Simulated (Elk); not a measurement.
**A metal with nuclear charge 19.77 (K–Ca)**

In a virtual crystal each site holds one averaged atom with a fractional nuclear charge, a model of a random alloy or of doping without local disorder.

Elk 11.2.3 (with local patches), all-electron APW+lo, PBEsol, scalar-relativistic bands, R·Kmax = 7.5, lmax = 8, energies extrapolated to zero smearing, Fermi–Dirac smearing of 0.082 eV, spheres of 2.60 bohr, meshes bcc 12×12×12, fcc 11×11×11, hcp 11×11×6; all structures at 51.91 Å³/atom, hcp at c/a = 1.62. For eight real non-magnetic metals such differences agreed with a second LAPW code within 2 meV/atom on the same meshes, but the meshes themselves leave up to 10 meV/atom. N(EF) comes from the interpolated density of states. The volume was set, not relaxed.

```
structure  E − E(bcc, no spin) (meV/atom)  N(EF), interpolated DOS (states/eV/atom)
      bcc                             0.0                                      0.93
      fcc                             0.3                                         ?
      hcp                            -5.5                                      0.94
```

What belongs in the row "fcc", column "N(EF), interpolated DOS (states/eV/atom)"?

1.01.

Timing: 3 timed runs behind this took 14 to 49 s of wall time each, on one thread of Arm Neoverse N1. Launch command: `OMP_NUM_THREADS=1 elk`. The hosts were shared with other jobs, which can slow a run.
